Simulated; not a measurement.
**Si started in the widest void in β-Si3N4, 43 atoms, charge 0 (first site at 0.068, 0.075, 0.448 in fractions of the cell)**

All numbers come from an electronic-structure code (PAW, plane waves, no spin–orbit coupling) at the single k point (¼, ¼, ¼) without its symmetry partners. The atoms were relaxed with PBEsol in a fixed cell; other functionals are single points on those atoms unless said otherwise. The valence top and gap of the host come from its small cell on a dense mesh, with the band extrema sought between the mesh points, lined up by the mean potential, PBEsol gap 4.19 eV, HSE06 gap 5.76 eV.

Cell: a = 7.625 Å, b = 7.625 Å, c = 8.731 Å, α = 90.00°, β = 90.00°, γ = 120.00°.

Nearest atoms after relaxation, from the placed atom (for vacancies from the middle of the vacant sites): N at 2.15 Å, N at 2.18 Å, Si at 2.37 Å, Si at 2.56 Å, N at 2.73 Å, N at 2.80 Å, N at 2.84 Å, Si at 2.87 Å.

Chemical potentials μ are those of reference phases of the elements at zero temperature by the same functional (the usual solids, diamond for C, grey Sn, and the molecules H2, N2, O2, F2, Cl2, Br2 and S8).

```tsv
functional	E(defect) − E(host) − Σ nμ + q·E_VBM (eV)	monopole (eV)	alignment (eV)	formation energy at E_F = VBM (eV)	moment (μB)	wall time, shared host
PBEsol	6.02	0.00	0.00	6.02	0 (no spin)	31 s on NVIDIA H100 (relaxation)
HSE06	6.82	0.00	0.00	6.82	0 (no spin)	22 s on NVIDIA H100
```

HSE06 one-electron levels near the gap (the ten most localised at most), from the host's valence top:

| level (eV) | spin | filling | atoms sharing it | element of the atom with most weight |
| --- | --- | --- | --- | --- |
| 0.45 | both | 2.00 | 6.0 | Si |
| 2.85 | both | 2.00 | 4.4 | Si |
| 5.27 | both | 0.00 | 6.0 | Si |
| 5.82 | both | 0.00 | 10.2 | Si |

All elements are taken at their own reference at once; growth conditions shift these energies, within the limits that competing phases set.

One k point and a cell of this size can leave errors of several tenths of an eV in such numbers.
